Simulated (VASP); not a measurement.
The system is Lu2Se3.

```
Lu Se
1.0
     4.05058    0.00000    0.00000
    -2.02529    3.50791    0.00000
     0.00000    0.00000   10.60520
Lu Se
2 3
Direct
  0.66667 0.33333 0.17519
  0.33333 0.66667 0.82481
  0.66667 0.33333 0.69599
  0.33333 0.66667 0.30401
  0.00000 0.00000 0.00000
```

The cell was built by a generator and needn't be a form met in nature.

Base run:

| Item | Value |
| --- | --- |
| Program | VASP 6.6.1 |
| Functional | AM05 |
| Potentials or basis | VASP PAW PBE potentials, release 64 (Lu, Se) |
| Cutoff | 520 eV |
| k mesh | 6 × 6 × 3 |
| Occupations | fermi-dirac, width 0.05 eV |
| Spin | no spin polarisation |

Its results: band gap on the k mesh 1.88 eV, indirect (least direct gap 2.49 eV); pressure -1.9 GPa; largest force 0.249 eV/Å.

Problem. The run is repeated on the same cell with these changes: functional from AM05 to BLYP. What comes out?

Solution. Band gap on the k mesh 2.00 eV, indirect (least direct gap 2.64 eV); pressure 2.8 GPa; largest force 0.233 eV/Å.

BLYP binds less tightly than AM05, so the same cell stands under more pressure.

Caveats: the PAW data sets were made with another functional, which shifts forces and pressure a little; spin-orbit coupling is left out, which moves the levels of the heavy elements; this functional lacks dispersion, which binds the layers, so the pressure and a relaxed spacing across them are unreliable.

Not every run made on this cell is shown here.

Wall times with 5 atoms in the input: BLYP band structure, 9.5 min; AM05 band structure, 9.6 min. They ran on one MPI rank of Intel Xeon Platinum 8488C (Sapphire Rapids). Launch command: `mpirun -np 1 vasp_std > vasp.out`. The times give a sense of scale, and aren't a controlled comparison. The hosts were shared with other jobs.
